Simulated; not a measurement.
# 91Zr nuclear quadrupole resonance in ZrO2 under strain

Cell: a measured structure from the Crystallography Open Database (COD), relaxed with PBE at fixed cell and then changed (z stretched by 3 %, ions relaxed).

```yaml
crystal:
  lattice:
    - [5.14204, 0.00000, 0.00000]
    - [0.00000, 5.20869, 0.00000]
    - [-0.84644, 0.00000, 5.39925]
  atoms:
    - { symbol: Zr, position: [0.27526, 0.04326, 0.21129] }
    - { symbol: Zr, position: [0.72474, 0.54326, 0.28871] }
    - { symbol: Zr, position: [0.72474, 0.95674, 0.78871] }
    - { symbol: Zr, position: [0.27526, 0.45674, 0.71129] }
    - { symbol: O, position: [0.06197, 0.31786, 0.35886] }
    - { symbol: O, position: [0.93803, 0.81786, 0.14114] }
    - { symbol: O, position: [0.93803, 0.68214, 0.64114] }
    - { symbol: O, position: [0.06197, 0.18214, 0.85886] }
    - { symbol: O, position: [0.45039, 0.75620, 0.47105] }
    - { symbol: O, position: [0.54961, 0.25620, 0.02895] }
    - { symbol: O, position: [0.54961, 0.24380, 0.52895] }
    - { symbol: O, position: [0.45039, 0.74380, 0.97105] }
```

Atom numbers follow the list; atoms alike are taken as one site, whose name carries the number of the first.

The numbers come from a DFT calculation (PBE, plane waves and PAW, scalar-relativistic, 420 eV cutoff, Γ-centred 6×6×6 k-points, Fermi–Dirac smearing 0.02 eV).

91Zr: I = 5/2, Q = -176.0 mb (year-2017 value). Static lattice, zero field.

(1) The simulated lines lie at 2.96, 5.53 MHz. What are |C_Q|, η and |V_zz| at Zr?

Answers

(1) For I = 5/2 and η = 0 the lines are 3|C_Q|/20 and twice that; η pulls their ratio below 2. Here |C_Q| = 18.6 MHz, η = 0.24 and |V_zz| = 4.38 × 10²¹ V/m². The calculation gives V_zz positive; the lines don't show the sign. The site has 7 O at 2.04–2.31 Å.

Without spin–orbit coupling (the program notes it for Zr) the gradients can shift by some per cent, and by up to a factor of two, as the program warns.

The relaxation (7 steps) took 61 s of wall time (4 min of CPU time) and 0.95 GiB at its peak, on 4 threads of Arm Neoverse V2 (aarch64; 8 cores open to the job, memory cap 8.0 GiB, no GPU), a shared host with a load of 0.7 a core.
